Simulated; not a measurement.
## Phases of GaAs at 0.043 GPa

Structure types of GaAs are relaxed in primitive cells with their symmetry kept at 0.043 GPa, on PAW files; LAPW relaxes the small cells further and takes the PAW cell for the others (marked *). The enthalpy is E + pV at zero temperature, without zero-point motion. Only the types listed were tried, and differences under about 5 meV/atom are mesh noise. The real phase may be another.

Level of theory: DFT with PBE, scalar-relativistic, in the program; Fermi–Dirac smearing of 0.05 eV, no spin polarisation. LAPW: all electrons, basis error target 0.5 meV/atom; PAW: frozen-core files, cutoff 420 eV.

k meshes: rocksalt 13×13×13, CsCl 13×13×13, zincblende 12×12×12, wurtzite 9×9×5, NiAs 10×10×6.

| start type | ends as | a, b, c (Å) | V (Å³/atom) | H − H(lowest), LAPW (meV/atom) |
| --- | --- | --- | --- | --- |
| rocksalt | rocksalt, Fm-3m | 5.392, 5.392, 5.392 | 19.59 | 327.9 |
| CsCl | CsCl, Pm-3m | 3.367, 3.367, 3.367 | 19.09 | ? |
| zincblende | zincblende, F-43m | 5.744, 5.744, 5.744 | 23.69 | 0.0 |
| wurtzite* | wurtzite, P6_3mc | 4.049, 4.049, 6.673 | 23.68 | 12.4 |
| NiAs* | NiAs, P6_3/mmc | 3.781, 3.781, 6.388 | 19.77 | ? |

Give the missing entry: row "CsCl", column "H − H(lowest), LAPW (meV/atom)".

539.4.

Give the missing entry: row "NiAs*", column "H − H(lowest), LAPW (meV/atom)".

351.3.

Time and hardware: 10 timed runs behind this (inputs of 2 to 4 atoms) took 3 to 33 s of wall time each (median 14 s), on one thread of AMD EPYC 9R45 (Zen 5). Launch command: `dft run input.yaml --threads 1 --pin off --max-ram 3584MiB --backend cpu --events-out ev --progress --plain --runs-dir out`. The hosts were shared with other jobs. The program was a development build.
